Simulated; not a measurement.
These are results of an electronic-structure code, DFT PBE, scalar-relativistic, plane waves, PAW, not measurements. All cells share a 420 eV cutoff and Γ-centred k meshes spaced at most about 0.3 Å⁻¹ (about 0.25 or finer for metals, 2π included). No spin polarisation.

Each guess is relaxed in cell and atoms at zero pressure, on a coarse mesh first where it starts far from rest and then on a converged one. The steps can't lower the symmetry of the start, but it can rise. Energies are static (0 K, no zero-point motion).

Two unrelaxed guesses for Ta3Ti:

A.

```yaml
crystal:
  lattice:
    - [-2.69163, 2.69163, 2.69163]
    - [2.69163, -2.69163, 2.69163]
    - [2.69163, 2.69163, -2.69163]
  atoms:
    - { symbol: Ti, position: [0.00000, 0.00000, 0.00000] }
    - { symbol: Ta, position: [0.00000, 0.50000, 0.50000] }
    - { symbol: Ta, position: [0.50000, 0.00000, 0.50000] }
    - { symbol: Ta, position: [0.50000, 0.50000, 0.00000] }
```

B.

```yaml
crystal:
  lattice:
    - [0.00000, 3.12974, 3.12974]
    - [3.12974, 0.00000, 3.12974]
    - [3.12974, 3.12974, 0.00000]
  atoms:
    - { symbol: Ti, position: [0.00000, 0.00000, 0.00000] }
    - { symbol: Ta, position: [0.25000, 0.25000, 0.25000] }
    - { symbol: Ta, position: [0.75000, 0.75000, 0.75000] }
    - { symbol: Ta, position: [0.50000, 0.50000, 0.50000] }
```

Question: Which guess leads to the lower structure, and by how much?

Answer: B ends lower, by 1.04 eV/atom. A: Im-3m at 19.5 Å³/atom → Im-3m at 20.1 Å³/atom; B: Fm-3m at 15.3 Å³/atom → Fm-3m (BiF3 (D0_3) type) at 18.0 Å³/atom. Counting all near atoms (those within 1.25 times the shortest distance at each site; a plus sign parts nearer from farther groups), the end of A has Ta 6, Ti 6 and the end of B has Ta 8+6, Ti 8+6. End of A. Conventional cell: a = 5.439 Å. Ti has 6 Ta at 2.72 Å; Ta is surrounded by 2 Ti at 2.72 Å and 4 Ta at 2.72 Å. End of B. Conventional cell: a = 6.600 Å. Ti is surrounded by 8 Ta at 2.86 Å and 6 Ta at 3.30 Å; around Ta on a site of symmetry m-3m lie 8 Ta at 2.86 Å and 6 Ti at 3.30 Å; Ta on a site of symmetry -43m is surrounded by 4 Ta at 2.86 Å, 4 Ti at 2.86 Å and 6 Ta at 3.30 Å.

Ends held by symmetry can be saddle points. Neither end is the lowest form computed: that has the A15 type, space group Pm-3n (No. 223) and lies 17 meV/atom below the better end. Even the lowest of the cells shown lies +0.05 eV/atom against the elements. Spin–orbit coupling, which can matter for Ta, is left out. Some types were kept out of the candidates beforehand, so the set may lack a known form.
